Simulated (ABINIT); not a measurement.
## CuO in ABINIT: convergence with k mesh

CuO:

```
Cu O
1.0
     3.42205    0.00000    0.00000
     0.00000    3.42205    0.00000
     0.00000    0.00000    4.26046
Cu O
2 2
Direct
  0.00000 0.50000 0.00000
  0.50000 0.00000 0.50000
  0.00000 0.00000 0.25000
  0.00000 0.00000 0.75000
```

Measurements of this composition are mostly on another form, of space group No. 15.

- Program: ABINIT 10.8.3 (patched build)
- Task: single point
- Functional: RPBE
- Potentials or basis: JTH PAW PBE v2.0
- Cutoff: 707 eV
- k mesh: 2 × 2 × 1
- Occupations: gaussian, width 0.1 eV
- Spin: no spin polarisation

These are the settings of the first run; the series varies k mesh, with any setting tied to it.

Hardware: Arm Neoverse V1 (shared host).

The values tried are 2 × 2 × 1, 2 × 2 × 2, 4 × 4 × 3, 5 × 5 × 4, 6 × 6 × 4, 7 × 7 × 5, 8 × 8 × 6, 10 × 10 × 8, 12 × 12 × 9, loosest first. From which on does the pressure stay within 0.1 GPa of the tightest run that finished?

From 4 × 4 × 3 on.

```
     k mesh  energy less the tightest run, at zero smearing (meV/atom)  pressure (GPa)  SCF cycles  CPU time (s)
  2 × 2 × 1                                                     251.47            6.07          18            22
  2 × 2 × 2                                                      12.52            2.30          18            29
  4 × 4 × 3                                                      -6.42            0.97          15            47
  5 × 5 × 4                                                       2.16            0.95          18            78
  6 × 6 × 4                                                       9.00            1.03          17           100
  7 × 7 × 5                                                       1.54            0.96          18           120
  8 × 8 × 6                                                       0.44            0.99          17           190
10 × 10 × 8                                                      -2.52            0.94          17           330
12 × 12 × 9                                                       0.00            0.99          18           450
```

Not settled before the last step: the energy (to 1 meV/atom). Meshes of other sizes hit other points, so gaps and Fermi surfaces needn't settle smoothly. The tightest run that finished is the yardstick and may itself not be fully converged.

Caveat, for the tightest run too: the PAW data sets were made with another functional, which shifts forces and pressure a little; the run has no spin polarisation; semilocal functionals often make such compounds metallic where correlation or magnetic order opens a gap, which also shifts bond lengths.
